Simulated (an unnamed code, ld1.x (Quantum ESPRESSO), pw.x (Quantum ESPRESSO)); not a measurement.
**silver (Ag): does the ultrasoft potential hold in the solid?**

ld1.x (Quantum ESPRESSO) 7.5 input, shortened:

```
&input
   title='Ag', zed=47., rel=1, dft='PBESOL', iswitch=3,
   config='[Kr] 4d10 5s0.5 5p0.5'
 /
 &inputp
   pseudotype=3, tm=.true., lloc=-2, rcloc=2.10,
   nlcc=.false.,
   which_augfun='PSQ', rmatch_augfun=1.40
 /
6
5S  1  0   0.50   0.00  2.10  2.80  0.0
5S  1  0   0.00   3.20  2.10  2.80  0.0
5P  2  1   0.50   0.00  2.55  3.35  0.0
5P  2  1   0.00   1.60  2.55  3.35  0.0
4D  3  2  10.00   0.00  1.25  1.60  0.0
4D  3  2   0.00   2.20  1.25  1.60  0.0
 &test
   configts(1)='4d10 5s0.5 5p0.5'
 /
```

Crystal test: fcc Ag in pw.x 7.5, no spin, 14³ k-points, Fermi–Dirac smearing 0.01 Ry, cutoffs 85/680 Ry. The reference is all-electron LAPW (unnamed code) with the same functional, mesh and smearing; V0 and B0 come from Birch–Murnaghan fits to the pressures at five volumes. Errors are pseudo minus all-electron; Δ is the rms difference of the E(V) curves that follow from these fits, minima aligned, over ±6 % about the mean V0. Mesh and smearing are coarse, so the numbers serve the comparison and aren't converged zero-temperature values; the lattice is a test structure that the element need not adopt.

All-electron: a0 = 4.054 Å (V0 = 16.66 Å³/atom), B0 = 118.5 GPa.

Q: How far does the potential miss the all-electron equation of state?

A: mean pressure error (GPa): +1.54; a0 (Å): 4.071; a0 error (%): +0.41; B0 error (%): +0.4; Δ (meV/atom): 5.5. The largest radius (3.35 bohr) exceeds half the bond length (2.71 bohr), so the spheres overlap, which is one possible source of error among others. Atomic configuration tests: 1 of 7 tests not solved or not reliable.

```json
{"V (Å³/atom)": "15.891", "P all-electron (GPa)": "6.42", "P pseudo (GPa)": "8.47"}
{"V (Å³/atom)": "16.309", "P all-electron (GPa)": "2.69", "P pseudo (GPa)": "4.43"}
{"V (Å³/atom)": "16.727", "P all-electron (GPa)": "-0.47", "P pseudo (GPa)": "1.02"}
{"V (Å³/atom)": "17.145", "P all-electron (GPa)": "-3.13", "P pseudo (GPa)": "-1.84"}
{"V (Å³/atom)": "17.563", "P all-electron (GPa)": "-5.37", "P pseudo (GPa)": "-4.26"}
```

Q: At the middle volume, how do free energy and pressure move when the wave cutoff is lowered (ecutrho held at 680 Ry)?

A:

| cutoff (Ry) | shift of F (meV/atom) | shift of P (GPa) |
| --- | --- | --- |
| 38 | +290.7 | -20.09 |
| 51 | +81.6 | -0.78 |
| 68 | +6.5 | -0.70 |

Input at the middle volume:

```
&control
  calculation='scf', prefix='x', pseudo_dir='./', outdir='./tmp', tstress=.true., disk_io='none'
/
&system
  ibrav=0, nat=1, ntyp=1, ecutwfc=85, ecutrho=680, nbnd=13,
  occupations='smearing', smearing='fd', degauss=0.01
/
&electrons
  conv_thr=1e-09, mixing_beta=0.4, electron_maxstep=70
/
ATOMIC_SPECIES
Ag 1.0 Ag.UPF
CELL_PARAMETERS angstrom
  0.00000000 2.02984412 2.02984412
  2.02984412 0.00000000 2.02984412
  2.02984412 2.02984412 0.00000000
ATOMIC_POSITIONS crystal
Ag 0.0000 0.0000 0.0000
K_POINTS automatic
14 14 14 0 0 0
```

```bash
pw.x < Ag.scf.in > Ag.scf.out
```

Lines of the output:

```
Message from routine setup:
     using ibrav=0 with symmetry is DISCOURAGED, use correct ibrav instead
     lattice parameter (alat)  =       5.4247  a.u.
     unit-cell volume          =     112.8794 (a.u.)^3
     number of electrons       =        11.00
     number of Kohn-Sham states=           13
     kinetic-energy cutoff     =      85.0000  Ry
     charge density cutoff     =     680.0000  Ry
     scf convergence threshold =      1.0E-09
     Exchange-correlation= PBESOL
     number of k points=   104  Fermi-Dirac smearing, width (Ry)=  0.0100
     iteration #  1     ecut=    85.00 Ry     beta= 0.40
     total energy              =     -76.98374396 Ry
     estimated scf accuracy    <       0.13613254 Ry
     iteration #  2     ecut=    85.00 Ry     beta= 0.40
     total energy              =     -77.01245120 Ry
     estimated scf accuracy    <       0.00159095 Ry
     iteration #  3     ecut=    85.00 Ry     beta= 0.40
     total energy              =     -77.01307148 Ry
     estimated scf accuracy    <       0.00053499 Ry
     iteration #  4     ecut=    85.00 Ry     beta= 0.40
     total energy              =     -77.01308518 Ry
     estimated scf accuracy    <       0.00007361 Ry
     iteration #  5     ecut=    85.00 Ry     beta= 0.40
     total energy              =     -77.01310157 Ry
     estimated scf accuracy    <       0.00000036 Ry
     iteration #  6     ecut=    85.00 Ry     beta= 0.40
     total energy              =     -77.01310227 Ry
     estimated scf accuracy    <       0.00000031 Ry
     iteration #  7     ecut=    85.00 Ry     beta= 0.40
     total energy              =     -77.01310236 Ry
     estimated scf accuracy    <       0.00000001 Ry
     iteration #  8     ecut=    85.00 Ry     beta= 0.40
     the Fermi energy is    12.8506 ev
!    total energy              =     -77.01310236 Ry
     estimated scf accuracy    <          1.9E-10 Ry
     smearing contrib. (-TS)   =      -0.00121180 Ry
     The total energy is F=E-TS. E is the sum of the following terms:
     one-electron contribution =      -8.07371181 Ry
     hartree contribution      =      15.27196758 Ry
     xc contribution           =     -11.89652762 Ry
     ewald contribution        =     -72.31361872 Ry
     convergence has been achieved in   8 iterations
          total   stress  (Ry/bohr**3)                   (kbar)     P=       10.25
     Message from routine punch:
     Nothing written, as per user request (disk_io='none')
```

The run at the middle volume (104 k-points, 8 iterations) took about 14 s on one core of a shared host (Intel(R) Xeon(R) 6975P-C, 192 threads, 378 GiB, load 64).
